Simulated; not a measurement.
Computed with DFT PBE, scalar-relativistic, plane waves, PAW. All cells share a 420 eV cutoff and Γ-centred k meshes spaced at most about 0.3 Å⁻¹ (about 0.25 or finer for metals, 2π included). Spin is collinear in cells that carry moments; the others ran without spin or lost their moments.

Temperature and zero-point effects are left out.

Two forms of CdO5 were relaxed alike.

A. (parallel moments up to 1.6 μB)

```xyz
6
Lattice="4.3366 0.0000 0.0000 -2.1683 3.7556 0.0000 0.0000 0.0000 4.1072" Properties=species:S:1:pos:R:3 pbc="T T T"
Cd    0.0000    0.0000    2.0536
O    -1.4537    2.5179    0.0000
O     0.0000    2.5037    2.0536
O     2.9074    0.0000    0.0000
O     2.1683    1.2519    2.0536
O     0.7146    1.2377    0.0000
```

B. (no moments)

```xyz
6
Lattice="5.0118 0.0000 0.0000 -2.5059 4.3404 0.0000 0.0000 0.0000 2.7884" Properties=species:S:1:pos:R:3 pbc="T T T"
Cd    0.0000    0.0000    0.0000
O     0.0000    2.8936    0.0000
O     2.5059    1.4468    0.0000
O     2.5059    0.0000    1.3942
O     1.2530    2.1702    1.3942
O    -1.2530    2.1702    1.3942
```

Question: Which would you expect to be lower, and how large is the difference?

Answer: A is lower, by 116 meV/atom. A has space group P-62m (No. 189), 11.1 Å³/atom and no gap on its mesh; B has space group P6/mmm (No. 191), 10.1 Å³/atom and no gap. Counting O atoms around Cd (those within 1.25 times the shortest such distance or 1.15 times the sum of covalent radii; the shortest distance is added where it is long for a bond), A has Cd 12 from 2.5 Å and B has Cd 18 from 2.9 Å. Their magnetic states differ too, which can make part of the margin. The lower one is the more open, so pressure narrows the difference. Even the lower one lies +1.22 eV/atom against the reference forms of the elements (uncorrected), so neither is stable at this level. In A, around Cd lie 12 O at 2.50 Å; O on a site of symmetry m2m is surrounded by 10 O at 2.48–2.52 Å and 2 Cd at 2.50 Å; O on a site of symmetry -6 is surrounded by 9 O at 2.50–2.52 Å and 3 Cd at 2.50 Å. In B, Cd is surrounded by 2 Cd at 2.79 Å and 18 O at 2.87–2.89 Å; O on a site of symmetry -6m2 has 6 O at 2.01 Å, 5 O at 2.79–2.89 Å and 3 Cd at 2.89 Å; O on a site of symmetry mmm is surrounded by 4 O at 2.01 Å, 4 O at 2.51 Å, 2 O at 2.79 Å and 4 Cd at 2.87 Å. Both come from invented guesses. The lowest form computed isn't among them: it has space group P6/mmm (No. 191), 22.4 Å³/atom and lies 0.70 eV/atom below the best shown.

A magnetic state wasn't ruled out in cells without spin, among them P6/mmm. Another magnetic order may lie lower. Cells relaxed within their symmetry can be saddle points. Some types were kept out of the candidates beforehand, so the set may lack a known form.

A's advantage over B probably comes largely from its Cd–O contacts, 2.50 Å against at least 2.87 Å. Even A's are long for Cd–O bonds, but they retain more electrostatic attraction, whereas B pushes Cd atoms to 2.79 Å, closer than in the metal, with little bonding to gain from their filled 4d shells.

Neither form solves the problem of excess oxygen. Cd readily supplies only its two 5s electrons, too few to make five oxide ions, so oxygen would normally pair into peroxide or molecular units. A has no such pairs, and B's 2.01 Å contacts are far too long for normal O–O bonds. The resulting holes in the O 2p shell fit the absence of a gap in both forms and, in A, probably carry the moments. The much roomier form 0.70 eV/atom lower suggests that relief from this crowding, perhaps with O–O pairing, matters more than dense packing. The A–B order therefore ranks two strained, poorly bonded arrangements and says little about the structure an oxygen-rich cadmium compound would adopt.
